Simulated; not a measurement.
## Na₂ICl, a cell with some sites substituted

```
Na I Cl
1.0
     4.43547    0.00120   -0.03345
     0.00205    7.61536    0.02715
    -0.05521   -2.58454    7.36033
Na I Cl
4 2 2
Cartesian
  4.3194 5.0637 1.6048
  2.0602 3.9762 5.6630
  0.1460 -0.5538 5.7214
  2.3818 1.0168 1.5461
  2.3267 3.8007 0.0940
  -0.0188 2.3254 3.5716
  0.0362 7.1818 0.1038
  2.1825 -0.9048 3.8008
```

Method: PBE, no spin polarisation; PAW, plane waves to 420 eV, 4×3×3 (shifted by 0, 0.5, 0.5 steps) mesh, fermi-dirac occupations (width 0.1 eV), atoms fixed.

(1) Describe some of the short contacts.

(2) What is the band gap?

(3) Where is the largest force?

(4) Is the cell too large or too small?

Origin: a cell with some sites substituted, so it need not be a known compound. Caveats: an odd or shifted mesh can miss the band edges, so this level's true gap may be smaller; no spin-orbit coupling, which can shift this gap by tenths of an eV.

Results:

(1) Na–Cl at 2.62 Å: least valence density 0.13 e/Å³ and ELF 0.04 there, a closed-shell (ionic or weak) contact. Na–I at 2.80 Å: least valence density 0.14 e/Å³ and ELF 0.04 there, a closed-shell (ionic or weak) contact. Both are smooth PAW fields, read partly inside the augmentation spheres.

(2) The gap on the k mesh is 2.73 eV; the mesh may miss the band edges, so the true gap of this level can be smaller.

(3) The largest is on Na1: 0.90 eV/Å, components (0.42, 0.01, 0.80). It makes 119° with the line to a nearest neighbour, Cl7 at 2.62 Å.

(4) The pressure is -0.4 GPa (compression positive), so with the atoms held at these fractions the cell is close to zero pressure; the forces are large, so a full relaxation may end otherwise. The principal stresses -1.3, -0.3, 0.4 GPa differ, so its shape would change too.

The run behind this (8 atoms in its input) took 5.6 s on 2 threads (processor not recorded). The program was a development build.
